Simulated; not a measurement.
An input:

```yaml
crystal:
  lattice:
    - [0.0, 1.9656924878, 1.9656924878]
    - [1.9656924878, 0.0, 1.9656924878]
    - [1.9656924878, 1.9656924878, 0.0]
  atoms:
    - { symbol: Zn, position: [0.0, 0.0, 0.0] }
hamiltonian:
  xc: pbe
  pseudopotentials:
    kind: paw_fr
    paw:
      Zn: "pseudopotentials/Zn.paw"
basis:
  ecutwfc: 420
  fft_grid_basis: typed
kpoints:
  mp_grid: { grid: [14, 14, 14], shift: [0, 0, 0] }
magnetization:
  noncollinear: true
  spin_orbit: true
scf:
  occupations: { method: fermi_dirac, width: 0.1 }
```

and its output:

```
Engine: dft, x86_64-unknown-linux-gnu
Pseudopotentials: kind: paw_fr
Pseudopotential: Zn, paw_fr, valence charge 12, recommended cutoff 420 eV (normal) 
Functional definition: PBE
  parameter kappa = 0.804
  parameter beta = 0.06672455060314922
  exchange = pbe_x(kappa = kappa, mu = beta*pi^2/3)
  correlation = pbe_c(beta = beta)
non-collinear run that drives no moment, with spin-orbit: no starting moment large enough to seed its density (crystal.atoms[].spin), no starting occupations that ask for one, no magnetisation constraint and no magnetic field, so the semilocal B_xc is pinned to zero
Crystal: 1 atoms, lattice volume = 15.191 Å³
Basis set: ecut = 420 eV, 307 PW (Γ)
Bands: 20, of which v1, the nominal top of the filled ones, is band 12 counted from 1 (11 counted from 0)
Symmetry: 48 space group operations + 48 with time reversal
Magnetic group: BNS 225.117 (UNI 1619), of the structure as read, at distance tolerance 2.5e-5 Å
k-points: 104 of 2744
Projection manifold: j_resolved (fully-relativistic pseudo-atomic orbitals)
Non-local potential: Zn, projectors of the file, l = 0: 2, l = 1: 4, l = 2: 6, l = 3: 2
PAW form: soft (Blöchl's): semilocal exchange-correlation on the pseudo side does not see the compensation charge
PAW one-centre angular grid: Zn, 590 points (default); XC on 64 Gauss nodes
Initial density: superposition of atomic densities (chi_scale 0.1, normalization cell)
Initial wavefunctions: pseudopotential atomic-orbital guess
Functional: x = pbe(κ = 0.804, μ = 0.2195149727645171), c = pbe(β = 0.06672455060314922)
SCF iter   1: F=—  HF=-3319.186147 eV  |F-HF|=—  |Δ(HF+E_count)|=         —  Δρ=5.00e-2  dr2=3.39e-1  dr2_m=0.00e0 (ungated)  ethr=3.10e-3  |M|=0.00e0 ∫|m|=0.00e0 μB  |m|>n=0.0e0 m-floor=0.0e0 τ_xc=0.0e0  β_m=0.30  ⟨swp⟩=5.6  Hψ=5375  notcnv=0  defer=6
SCF iter   2: F=—  HF=-3319.095497 eV  |F-HF|=—  |Δ(HF+E_count)|=   9.06e-2  Δρ=1.65e-2  dr2=3.07e-2  dr2_m=0.00e0 (ungated)  ethr=2.83e-3  |M|=0.00e0 ∫|m|=0.00e0 μB  |m|>n=0.0e0 m-floor=0.0e0 τ_xc=0.0e0  β_m=0.33  ⟨swp⟩=3.0  Hψ=2285  notcnv=0  defer=256
SCF iter   3: F=—  HF=-3319.088151 eV  |F-HF|=—  |Δ(HF+E_count)|=   7.35e-3  Δρ=1.03e-2  dr2=1.19e-2  dr2_m=0.00e0 (ungated)  ethr=2.56e-4  |M|=0.00e0 ∫|m|=0.00e0 μB  |m|>n=0.0e0 m-floor=0.0e0 τ_xc=0.0e0  β_m=0.51  ⟨swp⟩=1.0  Hψ=1178  notcnv=0  defer=260
SCF iter   4: F=—  HF=-3319.085249 eV  |F-HF|=—  |Δ(HF+E_count)|=   2.90e-3  Δρ=2.19e-3  dr2=2.28e-4  dr2_m=0.00e0 (ungated)  ethr=9.92e-5  |M|=0.00e0 ∫|m|=0.00e0 μB  |m|>n=0.0e0 m-floor=0.0e0 τ_xc=0.0e0  β_m=0.75  ⟨swp⟩=2.1  Hψ=1505  notcnv=0  defer=260
SCF iter   5: F=—  HF=-3319.085346 eV  |F-HF|=—  |Δ(HF+E_count)|=   9.66e-5  Δρ=1.02e-4  dr2=5.86e-7  dr2_m=0.00e0 (ungated)  ethr=1.90e-6  |M|=0.00e0 ∫|m|=0.00e0 μB  |m|>n=0.0e0 m-floor=0.0e0 τ_xc=0.0e0  β_m=0.66  ⟨swp⟩=1.3  Hψ=956  notcnv=0  defer=260
SCF iter   6: F=—  HF=-3319.085345 eV  |F-HF|=—  |Δ(HF+E_count)|=   7.97e-7  Δρ=9.89e-6  dr2=7.55e-9  dr2_m=0.00e0 (ungated)  ethr=8.33e-10  |M|=0.00e0 ∫|m|=0.00e0 μB  |m|>n=0.0e0 m-floor=0.0e0 τ_xc=0.0e0  β_m=0.82  ⟨swp⟩=3.1  Hψ=2732  notcnv=0
SCF iter   7: F=-3319.085345 eV  HF=-3319.085345 eV  |F-HF|=2.13e-10  |Δ(HF+E_count)|=  7.76e-10  Δρ=2.51e-6  dr2=4.78e-10  dr2_m=0.00e0 (ungated)  ethr=6.29e-11  |M|=0.00e0 ∫|m|=0.00e0 μB  |m|>n=0.0e0 m-floor=0.0e0 τ_xc=0.0e0  ⟨swp⟩=1.0  Hψ=3009  notcnv=0
SCF 1 converged in 7 iterations: F = -3319.085345 eV  dr2 = 4.78e-10
SCF converged after 7 iterations
Magnetization: |M| = 0.0000 μB,  M = (+0.0000, +0.0000, +0.0000) μB
Absolute magnetization: 0.0000 μB (∫|m|)
  site 0: m = (+0.0000, +0.0000, +0.0000) μB, |m| = 0.0000 μB  (R = 1.15 Å)
Free energy (F): -3319.085345 eV
Harris-Foulkes:  -3319.085345 eV  (|F-HF|=2.13e-10)
Internal energy: -3319.078225 eV  (E = F + TS)
E sigma→0 (E₀):  -3319.081785 eV
Entropy (-TS):   -0.007120 eV (-7.120 meV/atom)
Fermi energy:    10.982390 eV
--- Per-component energies (eV) ---
  E_band       = 49.547471
  E_kinetic    = 130.941652
  E_local      = -1530.206627  (includes V_loc(G=0)·N_el)
  E_nonlocal   = 610.758823
  E_hartree    = 641.309082
  E_xc         = -137.672063
  E_vxc        = -52.549248  (∫ρ·V_xc dr)
  E_paw        = -1825.100992  (= ΣΔE_a)
  E_vpaw       = -392.016043  (= ΣTr[D̂ρ^β])
  E_aug_tail   = -0.000369  (compensation charges beyond the density's cutoff)
  E_ewald      = -1209.107731
  E_smearing   = -0.007120  (= −TS)
  E_closure    = -0.000000  (closes the sum)
  Σ components = -3319.085345   (vs F -3319.085345, Δ=0.00e0)
```

The run behind this took 4.8 s (wall time) on one thread (processor not recorded). The program was a development build.
